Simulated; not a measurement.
All numbers below come from DFT PBE, scalar-relativistic, plane waves, PAW. All cells share a 420 eV cutoff and Γ-centred k meshes spaced at most about 0.3 Å⁻¹ (about 0.25 or finer for metals, 2π included). No spin polarisation.

All energies are static (0 K, no zero-point motion).

Compare these two cells of ZrTi2Si2, each relaxed at this level.

A.

```
CELL_PARAMETERS angstrom
4.28471 0.00000 0.00000
-2.14236 3.71067 0.00000
0.00000 0.00000 7.33516
ATOMIC_POSITIONS crystal
Zr 0.00000 0.00000 0.00000
Ti 0.33333 0.66667 0.50000
Ti 0.66667 0.33333 0.50000
Si 0.00000 0.00000 0.65504
Si 0.00000 0.00000 0.34496
```

B.

```
CELL_PARAMETERS angstrom
3.74827 0.00000 0.00000
-1.87414 3.24610 0.00000
0.00000 0.00000 8.50435
ATOMIC_POSITIONS crystal
Zr 0.00000 0.00000 0.50000
Ti 0.00000 0.00000 0.18335
Ti 0.00000 0.00000 0.81665
Si 0.33333 0.66667 0.00000
Si 0.66667 0.33333 0.00000
```

Task: Which form is favoured at zero pressure, and by what margin per atom?

Result: B is lower, by 123 meV/atom. A has space group P6/mmm (No. 191), 23.3 Å³/atom and no gap on its mesh; B has space group P6/mmm (No. 191), 20.7 Å³/atom and no gap. Counting Si atoms around Ti and Zr (those within 1.25 times the shortest such distance or 1.15 times the sum of covalent radii; the shortest distance is added where it is long for a bond), A has Zr 2, Ti 6 and B has Zr 12 from 4.8 Å, Ti 6. A holds Si–Si pairs (shortest 2.27 Å); B holds Si–Si nets (shortest 2.16 Å). The denser one is the lower, and pressure would at first widen the difference. Even the lower one lies +0.40 eV/atom against the reference forms of the elements (uncorrected), so neither is stable at this level. In A, Zr is surrounded by 2 Si at 2.53 Å; Ti is surrounded by 3 Ti at 2.47 Å and 6 Si at 2.72 Å; around Si lie 1 Si at 2.27 Å, 1 Zr at 2.53 Å and 6 Ti at 2.72 Å. In B, around Zr lie 2 Ti at 2.69 Å; around Ti lie 6 Si at 2.67 Å, 1 Zr at 2.69 Å and 1 Ti at 3.12 Å; around Si lie 3 Si at 2.16 Å and 6 Ti at 2.67 Å. Both come from invented guesses. The lowest form computed isn't among them: it has space group P-3m1 (No. 164), 18.6 Å³/atom and lies 0.84 eV/atom below the best shown.

Cells relaxed within their symmetry can be saddle points. Some candidate types were left out of the draw beforehand, so a known form may be missing.
